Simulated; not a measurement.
Input

```yaml
crystal:
  lattice:
    - [3.4689853522, 0.0, 0.0]
    - [-1.7344926761, 3.0042294403, 0.0]
    - [0.0, 0.0, 5.5549506211]
  atoms:
    - { symbol: Tb, position: [0.3333333333, 0.6666666667, 0.25], spin: 5.923, spin_axis: [0, 0, 1] }
    - { symbol: Tb, position: [0.6666666667, 0.3333333333, 0.75], spin: 5.923, spin_axis: [0, 0, 1] }
hamiltonian:
  xc: pbesol
  pseudopotentials:
    kind: paw_fr
    paw:
      Tb: "pseudopotentials/Tb.paw"
basis:
  ecutwfc: 420
  fft_grid_basis: typed
kpoints:
  mp_grid: { grid: [10, 10, 6], shift: [0, 0, 0] }
magnetization:
  noncollinear: true
  spin_orbit: true
scf:
  occupations: { method: fermi_dirac, width: 0.05 }
```

and its output:

```
Warning: the record states the generating functional pbe (its physics header spells it `PBE`), which answers neither for hamiltonian.xc's functional nor for the pbesol family's — results may be inconsistent (PPs are generated against a specific XC)
band count auto-derived: 60 (N_el = 38.0; filled up to band 38; 46 by the electrons, moments and atoms)
Engine: dft, x86_64-unknown-linux-gnu
Pseudopotentials: kind: paw_fr
Pseudopotential: Tb, paw_fr, valence charge 19, recommended cutoff 420 eV (normal) 
Functional definition: PBEsol
  exchange = pbesol_x
  correlation = pbesol_c
Crystal: 2 atoms, lattice volume = 57.892 Å³
Basis set: ecut = 420 eV, 1105 PW (Γ)
Bands: 60, of which v1, the nominal top of the filled ones, is band 38 counted from 1 (37 counted from 0)
Symmetry: 12 space group operations + 12 with time reversal
Magnetic group: BNS 194.270 (UNI 1500), of the structure as read, at distance tolerance 3.9e-5 Å
k-points: 56 of 600 (time reversal used)
Projection manifold: j_resolved (fully-relativistic pseudo-atomic orbitals)
Non-local potential: Tb, projectors of the file, l = 0: 3, l = 1: 4, l = 2: 4, l = 3: 6
PAW form: soft (Blöchl's): semilocal exchange-correlation on the pseudo side does not see the compensation charge
PAW frozen core: Tb, regenerated for the run's functional, and the local potential with it (the file was generated under x = pbe(κ = 0.804, μ = 0.2195149727645171), c = pbe(β = 0.06672455060314922))
PAW one-centre angular grid: Tb, 590 points (default); XC on 64 Gauss nodes
Initial density: superposition of atomic densities (chi_scale 0.1, normalization cell)
Starting moments: Σ|m| = 11.846 μB on 2 of 2 sites
Initial wavefunctions: pseudopotential atomic-orbital guess
Functional: x = pbesol(κ = 0.804, μ = 0.12345679012345678), c = pbesol(β = 0.046)
SCF iter   1: F=—  HF=-19694.547038 eV  |F-HF|=—  |Δ(HF+E_count)|=         —  Δρ=4.15e-1  dr2=7.42e-1  dr2_m=2.29e1  ethr=3.10e-3  |M|=1.24e1 ∫|m|=1.24e1 μB  |m|>n=0.0e0 m-floor=0.0e0 τ_xc=1.0e-14 mc-row=0.0e0  β_m=0.30  ⟨swp⟩=7.1  Hψ=17488  notcnv=0  defer=5
Mixer restart at iter 1: flushing history
spin=Noncollinear: Kerker preconditioning applied to the charge; magnetization (m_x, m_y, m_z) channels mix plain (no charge-response kernel on spin).
SCF iter   2: F=—  HF=-19694.974292 eV  |F-HF|=—  |Δ(HF+E_count)|=   4.27e-1  Δρ=3.09e-1  dr2=2.47e-1  dr2_m=1.27e1  ethr=1.95e-3  |M|=1.23e1 ∫|m|=1.23e1 μB  |m|>n=0.0e0 m-floor=0.0e0 τ_xc=2.7e-3 mc-row=0.0e0  β_m=0.65  ⟨swp⟩=2.9  Hψ=6375  notcnv=0  defer=75
SCF iter   3: F=—  HF=-19699.993296 eV  |F-HF|=—  |Δ(HF+E_count)|=    5.02e0  Δρ=4.94e-2  dr2=1.14e0  dr2_m=1.90e-2  ethr=6.50e-4  |M|=1.21e1 ∫|m|=1.21e1 μB  |m|>n=0.0e0 m-floor=0.0e0 τ_xc=4.8e-3 mc-row=0.0e0  β_m=0.50  ⟨swp⟩=5.9  Hψ=9252  notcnv=0  defer=78
SCF iter   4: F=—  HF=-19696.688380 eV  |F-HF|=—  |Δ(HF+E_count)|=    3.30e0  Δρ=1.10e-2  dr2=8.29e-2  dr2_m=8.44e-3  ethr=6.50e-4  |M|=1.21e1 ∫|m|=1.21e1 μB  |m|>n=0.0e0 m-floor=0.0e0 τ_xc=4.5e-3 mc-row=0.0e0  β_m=0.75  ⟨swp⟩=5.0  Hψ=9822  notcnv=0  defer=128
...
SCF iter  18: F=-19696.017154 eV  HF=-19696.017154 eV  |F-HF|=6.85e-9  |Δ(HF+E_count)|=   5.47e-8  Δρ=4.35e-6  dr2=3.01e-10  dr2_m=2.51e-9  ethr=2.63e-10  |M|=1.18e1 ∫|m|=1.18e1 μB  |m|>n=0.0e0 m-floor=0.0e0 τ_xc=4.3e-3 mc-row=0.0e0  ⟨swp⟩=9.8  Hψ=11882  notcnv=0
SCF 1 converged in 18 iterations: F = -19696.017154 eV  dr2 = 3.01e-10
SCF converged after 18 iterations
Magnetization: |M| = 11.8314 μB,  M = (-0.0000, +0.0000, +11.8314) μB
Absolute magnetization: 11.8340 μB (∫|m|, with the PAW one-centre terms)
  site 0: m = (-0.0000, -0.0000, +5.8574) μB, |m| = 5.8574 μB  (R = 1.41 Å)
  site 1: m = (+0.0000, -0.0000, +5.8574) μB, |m| = 5.8574 μB  (R = 1.41 Å)
Free energy (F): -19696.017154 eV
Harris-Foulkes:  -19696.017154 eV  (|F-HF|=6.85e-9)
Internal energy: -19695.888887 eV  (E = F + TS)
E sigma→0 (E₀):  -19695.953020 eV
Entropy (-TS):   -0.128267 eV (-64.133 meV/atom)
Fermi energy:    13.689365 eV
--- Per-component energies (eV) ---
  E_band       = 15.034465
  E_kinetic    = 714.560050
  E_local      = -5411.045837  (includes V_loc(G=0)·N_el)
  E_nonlocal   = 1321.504011
  E_hartree    = 2180.950471
  E_xc         = -377.575744
  E_vxc        = -411.747102  (∫ρ·V_xc dr)
  E_paw        = -13236.317904  (= ΣΔE_a)
  E_vpaw       = -560.138385  (= ΣTr[D̂ρ^β])
  E_aug_tail   = -0.000009  (compensation charges beyond the density's cutoff)
  E_ewald      = -4889.443615
  E_core_change = 1.479688  (= ΣΔE_core)
  E_smearing   = -0.128267  (= −TS)
  E_closure    = 0.000000  (closes the sum)
  Σ components = -19696.017154   (vs F -19696.017154, Δ=0.00e0)
--- Band table (eV; the first three rows and the last of 56) ---
  k-point 0: bands = ["-32.3014", "-32.1987", "-29.7905", "-29.6648", "-11.6348", "-11.3928", "-11.2734", "-10.7527", "-7.2323", "-7.0709", "-6.9235", "-6.7835", "-6.2823", "-5.7028", "-5.4371", "-5.2516", "8.6008", "9.0257", "9.3736", "9.3906", "9.3955", "9.4153", "9.4451", "9.4477", "9.6166", "9.6847", "9.6926", "9.8082", "9.9058", "9.9387", "10.1329", "10.1345", "11.3369", "11.7735", "13.5929", "13.6017", "13.6839", "13.6904", "13.7497", "13.7660", "14.0527", "14.1274", "14.1770", "14.1898", "14.2700", "14.3859", "14.5048", "14.5196", "15.3510", "15.3864", "15.6209", "15.6431", "15.9878", "16.1033", "16.1045", "16.3035", "16.3512", "16.3849", "16.8127", "16.9121"]
  k-point 1: bands = ["-32.2946", "-32.2056", "-29.7822", "-29.6734", "-11.6179", "-11.4083", "-11.2381", "-10.7870", "-7.2216", "-7.0819", "-6.8869", "-6.7199", "-6.3328", "-5.7856", "-5.4249", "-5.2642", "8.8240", "9.2593", "9.3772", "9.3910", "9.3950", "9.4150", "9.4405", "9.4409", "9.6254", "9.6901", "9.6921", "9.7942", "9.9108", "9.9404", "10.1344", "10.1374", "11.2793", "11.7230", "13.5669", "13.6284", "13.6375", "13.6952", "13.7465", "13.7646", "14.0426", "14.1164", "14.1537", "14.2549", "14.2836", "14.3961", "14.5070", "14.5170", "15.0363", "15.2947", "15.4554", "15.4942", "15.7148", "15.9388", "15.9902", "16.1666", "16.1910", "16.1944", "16.6889", "16.9208"]
  k-point 2: bands = ["-32.2760", "-32.2246", "-29.7594", "-29.6966", "-11.5722", "-11.4512", "-11.1418", "-10.8812", "-7.1924", "-7.1117", "-6.7830", "-6.5405", "-6.4644", "-6.0029", "-5.3914", "-5.2986", "9.3878", "9.3891", "9.3939", "9.4158", "9.4240", "9.4302", "9.4385", "9.6469", "9.6865", "9.7076", "9.7626", "9.8955", "9.9230", "9.9417", "10.1382", "10.1414", "10.9649", "11.4303", "13.5283", "13.5340", "13.6668", "13.7078", "13.7373", "13.7464", "14.0317", "14.0686", "14.2083", "14.2936", "14.3219", "14.4025", "14.5125", "14.5153", "14.5979", "15.0160", "15.2190", "15.3439", "15.3897", "15.6073", "15.7733", "15.8196", "15.8823", "16.0499", "16.3269", "16.5163"]
  k-point 55: bands = ["-32.1859", "-32.1859", "-29.6488", "-29.6488", "-11.7981", "-11.7774", "-11.1259", "-11.1187", "-7.7713", "-7.7178", "-6.8973", "-6.8204", "-6.4993", "-6.2202", "-6.0041", "-5.7533", "9.3531", "9.3688", "9.3770", "9.3795", "9.4298", "9.4443", "9.5937", "9.6111", "9.8045", "9.8059", "9.9183", "9.9377", "10.1558", "10.1592", "12.7183", "12.8112", "12.9848", "13.0306", "13.4394", "13.5023", "13.5490", "13.6431", "13.7089", "13.7546", "13.7722", "13.7850", "13.9487", "14.0354", "14.1794", "14.1900", "14.2042", "14.2542", "14.3498", "14.3752", "14.4652", "14.5571", "14.6653", "14.6866", "15.1010", "15.3303", "16.6026", "16.7544", "17.4409", "17.5557"]
```

With an open f shell the SCF can settle in more than one state.

The run behind this (2 atoms in its input) needed 22 min of wall time on 4 threads (processor not recorded). The program was a development build.
